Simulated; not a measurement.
## Si started at a second open point in β-Si3N4, 43 atoms, charge +2 (first site at 0.879, 0.486, 0.417 in fractions of the cell)

All numbers come from an electronic-structure code (PAW, plane waves, no spin–orbit coupling) at the single k point (¼, ¼, ¼) without its symmetry partners. The atoms were relaxed with PBEsol in a fixed cell; other functionals are single points on those atoms unless said otherwise. The valence top and gap of the host come from its small cell on a dense mesh, with the band extrema sought between the mesh points, lined up by the mean potential, PBEsol gap 4.19 eV, HSE06 gap 5.76 eV. The charge correction uses an assumed dielectric constant of 8.

Cell: a = 7.625 Å, b = 7.625 Å, c = 8.731 Å, α = 90.00°, β = 90.00°, γ = 120.00°.

Nearest atoms after relaxation, from the placed atom (for vacancies from the middle of the vacant sites): N at 1.77 Å, N at 1.77 Å, N at 1.81 Å, Si at 2.36 Å, Si at 2.36 Å, Si at 2.37 Å, Si at 2.37 Å, Si at 2.42 Å.

Chemical potentials μ are those of reference phases of the elements at zero temperature by the same functional (the usual solids, diamond for C, grey Sn, and the molecules H2, N2, O2, F2, Cl2, Br2 and S8).

| functional | E(defect) − E(host) − Σ nμ + q·E_VBM (eV) | monopole (eV) | alignment (eV) | formation energy at E_F = VBM (eV) | moment (μB) | wall time, shared host |
| --- | --- | --- | --- | --- | --- | --- |
| PBEsol | 3.13 | 1.33 | 0.29 | 4.75 | 0 (no spin) | 31 s on 7 threads of Neoverse-V2 (relaxation) |

Question: Estimate the formation energy and moment that HSE06 gives on these atoms.

Answer: 3.74 eV at E_F = VBM (2.07 eV before the monopole term 1.33 eV and the alignment 0.34 eV), moment 0 (no spin).

HSE06 one-electron levels near the gap (the ten most localised at most), from the host's valence top, not corrected for the charge's images:

```csv
level (eV),spin,filling,atoms sharing it,element of the atom with most weight
-0.28,both,2.00,18.0,spread
-0.12,both,2.00,6.8,N
1.32,both,2.00,7.3,Si
5.12,both,0.00,13.8,spread
6.03,both,0.00,15.6,spread
```

All elements are taken at their own reference at once; growth conditions shift these energies, within the limits that competing phases set.

One k point and a cell of this size can leave errors of several tenths of an eV in such numbers.
